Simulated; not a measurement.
Theory: DFT PBE, scalar-relativistic, plane waves, PAW. Settings: cutoff 420 eV, Γ-centred meshes spaced at most about 0.3 Å⁻¹, and about 0.25 Å⁻¹ or finer for metals (2π included), Gaussian smearing. No spin polarisation.

Temperature and zero-point effects are left out.

Two relaxed structures of LaF₄:

1.

Space group Im-3m (No. 229). a = 5.609 Å, b = 5.609 Å, c = 5.609 Å, α = 90.00°, β = 90.00°, γ = 90.00°
```tsv
atom	site	symmetry	x	y	z
La	2a	m-3m	0.0000	0.0000	0.0000
F	8c	.-3m	0.2500	0.2500	0.2500
```

2.

Space group Fmmm (No. 69). a = 4.237 Å, b = 7.141 Å, c = 10.029 Å, α = 90.00°, β = 90.00°, γ = 90.00°
```json
{"atom": "La", "site": "4b", "symmetry": "mmm", "x": "0.5000", "y": "0.0000", "z": "0.0000"}
{"atom": "F", "site": "8c", "symmetry": "2/m..", "x": "0.0000", "y": "0.7500", "z": "0.2500"}
{"atom": "F", "site": "8h", "symmetry": "m2m", "x": "0.5000", "y": "0.3360", "z": "0.0000"}
```

Question: Which is lower in energy, and by how much?

Answer: Cell 1 is lower, by 170 meV/atom. Cell 1 has space group Im-3m (No. 229), 17.6 Å³/atom and no gap on its mesh; cell 2 has space group Fmmm (No. 69), 15.2 Å³/atom and no gap. Counting F atoms around La (those within 1.25 times the shortest such distance or 1.15 times the sum of covalent radii), cell 1 has La 8 and cell 2 has La 6. The lower one is the more open, so pressure narrows the difference. Both come from invented guesses.

In Im-3m, Fmmm an odd number of electrons in the primitive cell allows no gap without spin; a larger cell or a magnetic state could open one. A magnetic state wasn't ruled out in cells without spin, among them Im-3m, Fmmm. Cells relaxed within their symmetry can be saddle points.
